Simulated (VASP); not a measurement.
A run of VASP 6.6.1 is set up as follows.

Contents of INCAR:

```
ALGO     = Fast           # electronic algorithm
EDIFF    = 1E-6           # SCF threshold, eV
ENCUT    = 520            # plane-wave cutoff, eV
GGA      = PE             # functional
ISIF     = 2              # what is computed and relaxed
ISMEAR   = -1             # smearing method
LASPH    = T              # aspherical terms in the spheres
LCHARG   = T              # write CHGCAR
LELF     = T              # ELF
LREAL    = F              # projectors in reciprocal space
LVHAR    = T            
LWAVE    = F              # write WAVECAR
NBANDS   = 13             # bands
NELM     = 100            # most SCF steps
PREC     = Accurate       # precision mode
SIGMA    = 0.03           # smearing width, eV
```

KPOINTS

```
k-points
0
Gamma
  15 15 15
```

POSCAR

```
Sn
1.0
   -1.9031242745      1.9031242745      1.9031242745
    1.9031242745     -1.9031242745      1.9031242745
    1.9031242745      1.9031242745     -1.9031242745
Sn
1
Direct
    0.0000000000      0.0000000000      0.0000000000
```

Potentials or basis: VASP PAW PBE potentials, release 64 (Sn_d).

Launch:

```sh
$ cat potpaw_PBE.64/Sn_d/POTCAR > POTCAR
$ mpirun -np 1 vasp_std > vasp.out
```

**Question.** Predict the pressure.

**Answer.** 0.1 GPa.

**Question.** What does it give for the band gap on the k mesh?

**Answer.** None (metal or under the smearing width).

The PBE single point behind this needed 20 s (wall time) on one MPI rank of Intel Xeon 6975P-C (Granite Rapids). The host was shared with other jobs, which can slow a run.
